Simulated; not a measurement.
**YC in the zincblende structure**

Level of theory: DFT, PBEsol, scalar-relativistic, no spin polarisation; plane waves to 420 eV with PAW datasets, 10×10×10 k-mesh, Gaussian smearing of 0.05 eV; PAW files: the program's generated set soft_2.

```yaml
crystal:
  lattice:
    - [0.00000, 2.69526, 2.69526]
    - [2.69526, 0.00000, 2.69526]
    - [2.69526, 2.69526, 0.00000]
  atoms:
    - { symbol: Y, position: [0.00000, 0.00000, 0.00000] }
    - { symbol: C, position: [0.25000, 0.25000, 0.25000] }
```

The cell came from substitution into a structure type; whether the compound takes it is for experiment to say.

Task: Which orbitals carry the states at the Fermi level, and how many states are there?

Result: Within 0.1 eV of it: C 2p 73 %, Y 4d 23 % (shares among the projected shells). The density of states at the Fermi level is about 2 states/eV per cell, averaged over 0.3 eV.

Density of states (tetrahedra, averaged over 0.4 eV; states/eV per cell of 2 atoms; energy in eV from the Fermi level; projections on Löwdin-orthogonalised atomic orbitals, summed over sites):

```csv
E,total,C 2p,Y 4d,Y 5s,Y 4p,C 2s
-2.45,0.11,0.06,0.05,0.01,0.00,0.00
-2.05,0.99,0.50,0.39,0.08,0.01,0.01
-1.65,2.31,1.23,0.76,0.22,0.04,0.03
-1.25,1.59,0.95,0.46,0.09,0.05,0.02
-0.85,2.53,1.54,0.89,0.05,0.03,0.00
-0.45,3.60,2.32,1.15,0.06,0.05,0.00
-0.05,2.07,1.47,0.51,0.03,0.05,0.00
0.35,1.53,1.23,0.22,0.01,0.04,0.00
0.75,0.26,0.23,0.02,0.00,0.01,0.00
1.15,0.00,0.00,0.00,0.00,0.00,0.00
1.55,0.00,0.00,0.00,0.00,0.00,0.00
1.95,0.65,0.03,0.53,0.01,0.01,0.03
2.35,0.80,0.08,0.62,0.03,0.01,0.02
2.75,0.72,0.10,0.55,0.03,0.00,0.01
3.15,0.70,0.10,0.52,0.03,0.00,0.01
3.55,0.75,0.10,0.54,0.05,0.00,0.02
3.95,0.90,0.09,0.67,0.07,0.00,0.04
```

With 15 valence electrons in the calculation's cell and no magnetic order, the bands, two electrons each, can't all be full or empty: band theory demands a metal. (Only strong correlation, outside this picture, could make a Mott insulator of it.)

Spin polarisation wasn't tried.

Timing: the PBEsol single point behind this (2 atoms in its input) took 5.5 s of wall time on 4 threads (processor not recorded). The program was a development build.
